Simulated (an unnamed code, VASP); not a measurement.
## CaS2: VASP beside the unnamed code

The input INCAR:

```
SYSTEM = CaS2
PREC     = Accurate       ! precision mode
ENCUT    = 520            ! plane-wave cutoff, eV
EDIFF    = 1E-7           ! SCF threshold, eV
ISMEAR   = 1              ! smearing method
SIGMA    = 0.291          ! smearing width, eV
LREAL    = .FALSE.        ! projectors in reciprocal space
LASPH    = .TRUE.         ! aspherical terms in the spheres
NELM     = 60             ! most SCF steps
ALGO     = Fast           ! electronic algorithm
ISIF     = 2              ! what is computed and relaxed
LWAVE    = .FALSE.        ! write WAVECAR
LCHARG   = .FALSE.        ! write CHGCAR
GGA      = PE             ! functional
NBANDS   = 18             ! bands
```

The input KPOINTS:

```
Automatic mesh
0
G
  11 11 11
  0 0 0
```

The input POSCAR:

```
CaS2
1.0
    3.3234440000      0.0000000000      0.0000000000
   -1.6617220000      2.8781890000      0.0000000000
    0.0000000000     -1.9187890000      6.4862190000
Ca S
1 2
Direct
    0.0000000000      0.0000000000      0.0000000000
    0.2497000000      0.4994000000      0.7491000000
    0.4190000000      0.8380000000      0.2570000000
```

Input for the unnamed code:

```yaml
crystal:
  lattice:
    - [3.323444, 0.0, 0.0]
    - [-1.661722, 2.878189, 0.0]
    - [0.0, -1.918789, 6.486219]
  atoms:
    - { symbol: Ca, position: [0.0, 0.0, 0.0] }
    - { symbol: S, position: [0.2497, 0.4994, 0.7491] }
    - { symbol: S, position: [0.419, 0.838, 0.257] }
  symmetry: { tolerance: 0.0003 }
kpoints:
  mp_grid: { grid: [11, 11, 11], shift: [0, 0, 0] }
  band_path:
    path:
      - [0.0, 0.0, 0.0]
      - [0.0, 0.0, 0.5]
      - [0.63749567, -0.31874783, 0.5]
      - [0.68125217, -0.36250433, 0.18125217]
      - [0.5, 0.0, 0.0]
      - [0.0, 0.0, 0.0]
      - [0.68125217, -0.34062608, 0.0]
      - [0.65937392, -0.34062608, 0.34062608]
      - [0.5, -0.5, 0.5]
      - [0.0, 0.0, 0.0]
    npoints: 6
magnetization:
  spin_polarized: false
scf:
  occupations: { method: cold, width: 0.291 }
  lower_state_search: "off"
  max_iter: 200
hamiltonian:
  pseudopotentials: { kind: paw }
  xc: pbe
basis:
  ecutwfc: 420
  fft_grid_basis: typed
output:
  forces: true
  stress: true
  eigenvalues: true
  bader: true
  populations: true
  elf: true
  write_potential: true
  volumetric_format: npy
  dos:
    e_range: [-12, 8]
    de: 0.05
    projected: { site_lists: { Ca: [Ca], S: [S] } }
checkpoint:
  read: saved_state
```

Alike in both runs: task single point; functional PBE; k mesh 11 × 11 × 11; no spin polarisation.

|  | VASP | unnamed code |
| --- | --- | --- |
| version | VASP 6.6.1 | unnamed code |
| potentials or method | VASP PAW PBE potentials, release 64 (Ca_sv, S) | PAW plane waves |
| plane-wave cutoff (eV) | 520 | 420 |
| occupations | methfessel-paxton of order 1, width 0.291 eV | cold, width 0.291 eV |
| valence electrons in the cell | 22 | 22 |

VASP gave:

```
pressure (GPa)                                  : 19.5
largest component of the traceless stress (GPa) : 4.18
rms of the force components (eV/Å)              : 1.350
```

Task: Estimate the unnamed code's values.

Result: Pressure (GPa): 19.2; largest component of the traceless stress (GPa): 3.71; rms of the force components (eV/Å): 1.311.

Atom by atom the forces differ by 0.040 eV/Å (rms over components). The unnamed code warned: «structure_snapped_to_symmetry».

Caveats: so large a pressure means that the cell lies far from this level's equilibrium, or that cutoff or potentials fall short (VASP); forces of over 1 eV/Å show positions far from the minimum, so gaps and moduli don't describe the material at rest.
